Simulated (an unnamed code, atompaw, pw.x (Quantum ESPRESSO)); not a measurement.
# Equation-of-state test of one PAW (atompaw) potential (zirconium (Zr))

atompaw 4.2.0.5 input, output lines left out:

```
Zr 40
GGA-PBESOL scalarrelativistic loggrid 1500 logderivrange -6 5 276
5 5 4 0 0 0
5 1 0
4 2 2
0 0 0
c
c
c
v
v
c
c
v
v
c
v
2
3.00 2.30 2.80 2.40
n
n
y
0.15
n
custom polynom vanderbiltortho sinc
bessel
1.65
3.00
2.35
2.05
3.00
3.00
```

Atomic tests: cutoffs needed: 18 Ry and 30 Ry (the cutoffs (Ry, on a coarse ladder) from which the occupation-weighted sum of valence levels, in a spherical-Bessel basis at the reference potential, stays within 10 and 1 mRy of its value at 400 Ry); ghost test: no extra level below or beside the all-electron valence levels (s, p, d, f tested) (spherical-Bessel basis up to 400 Ry, 20 bohr box); lowest eigenvalue of the overlap operator: 0.47 (s channel).

Crystal test: bcc Zr in pw.x 7.5, no spin, 13³ k-points, Fermi–Dirac smearing 0.01 Ry, cutoffs 40/400 Ry. The reference is all-electron LAPW (unnamed code) with the same functional, mesh and smearing; V0 and B0 come from Birch–Murnaghan fits to the pressures at five volumes. Errors are pseudo minus all-electron; Δ is the rms difference of the E(V) curves that follow from these fits, minima aligned, over ±6 % about the mean V0. Mesh and smearing are coarse, so the numbers serve the comparison and aren't converged zero-temperature values; the lattice is a test structure that the element need not adopt.

| V (Å³/atom) | P all-electron (GPa) | P pseudo (GPa) |
| --- | --- | --- |
| 21.067 | 4.13 | 6.93 |
| 21.622 | 1.50 | 3.96 |
| 22.176 | -0.86 | 1.30 |
| 22.730 | -2.98 | -1.07 |
| 23.285 | -4.88 | -3.19 |

All-electron: a0 = 3.529 Å (V0 = 21.97 Å³/atom), B0 = 92.2 GPa.

Pseudopotential: mean pressure error (GPa): +2.20; a0 (Å): 3.555; a0 error (%): +0.76; B0 error (%): +3.9; Δ (meV/atom): 10.5. This is a poor potential for the solid.

Q: At the middle volume, how do free energy and pressure move when the wave cutoff is lowered (ecutrho held at 400 Ry)?

A:

```tsv
cutoff (Ry)	shift of F (meV/atom)	shift of P (GPa)
18	+126.5	-1.30
24	+26.8	-1.00
32	+4.6	+0.02
```

The run at the middle volume (84 k-points, 7 iterations) took about 9.4 s on one core of a shared host (Intel(R) Xeon(R) Platinum 8488C, 96 threads, 744 GiB, load 29).
